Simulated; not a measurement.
Computed with DFT PBE, scalar-relativistic, plane waves, PAW. Settings: cutoff 420 eV, Γ-centred meshes spaced at most about 0.3 Å⁻¹, and about 0.25 Å⁻¹ or finer for metals (2π included), Gaussian smearing. No spin polarisation.

Temperature and zero-point effects are left out.

Question: Which of these relaxed structures of Ge5Pt is the lowest in energy?
A.

```cif
data_structure
_symmetry_space_group_name_H-M 'P6/mmm'
_symmetry_Int_Tables_number 191
_cell_length_a 5.0658
_cell_length_b 5.0658
_cell_length_c 5.4453
_cell_angle_alpha 90.000
_cell_angle_beta 90.000
_cell_angle_gamma 120.000
_cell_volume 121.02
loop_
_atom_site_label
_atom_site_type_symbol
_atom_site_symmetry_multiplicity
_atom_site_Wyckoff_symbol
_atom_site_fract_x
_atom_site_fract_y
_atom_site_fract_z
_atom_site_occupancy
Ge1 Ge 2 c 0.33333 0.66667 0.00000 1
Ge2 Ge 3 g 0.50000 0.00000 0.50000 1
Pt1 Pt 1 a 0.00000 0.00000 0.00000 1
```

B.

```cif
data_structure
_symmetry_space_group_name_H-M 'P6/mmm'
_symmetry_Int_Tables_number 191
_cell_length_a 4.6903
_cell_length_b 4.6903
_cell_length_c 5.8202
_cell_angle_alpha 90.000
_cell_angle_beta 90.000
_cell_angle_gamma 120.000
_cell_volume 110.88
loop_
_atom_site_label
_atom_site_type_symbol
_atom_site_symmetry_multiplicity
_atom_site_Wyckoff_symbol
_atom_site_fract_x
_atom_site_fract_y
_atom_site_fract_z
_atom_site_occupancy
Ge1 Ge 4 h 0.33333 0.66667 0.26706 1
Ge2 Ge 1 a 0.00000 0.00000 0.00000 1
Pt1 Pt 1 b 0.00000 0.00000 0.50000 1
```

Answer: B. The other, A, lies 218 meV/atom higher. Forms: B P6/mmm; A P6/mmm. Counting Ge atoms around Pt (those within 1.25 times the shortest such distance or 1.15 times the sum of covalent radii, 1.27 where that leaves under three): B has Pt 14; A has Pt 6. A holds Ge–Ge nets (shortest 2.53 Å); in B the shortest Ge–Ge distance is 2.71 Å, near bonding range too. Both come from invented guesses. The lowest form computed isn't among them: it has space group P-3m1 (No. 164), 22.0 Å³/atom and lies 0.39 eV/atom below the best shown. Even the lowest of the cells shown lies +0.27 eV/atom against the elements.

These runs have no spin–orbit coupling, which can matter for Pt. Cells relaxed within their symmetry can be saddle points. Some structure types and database cells were kept out of the candidates from the start, so a known form may be missing.
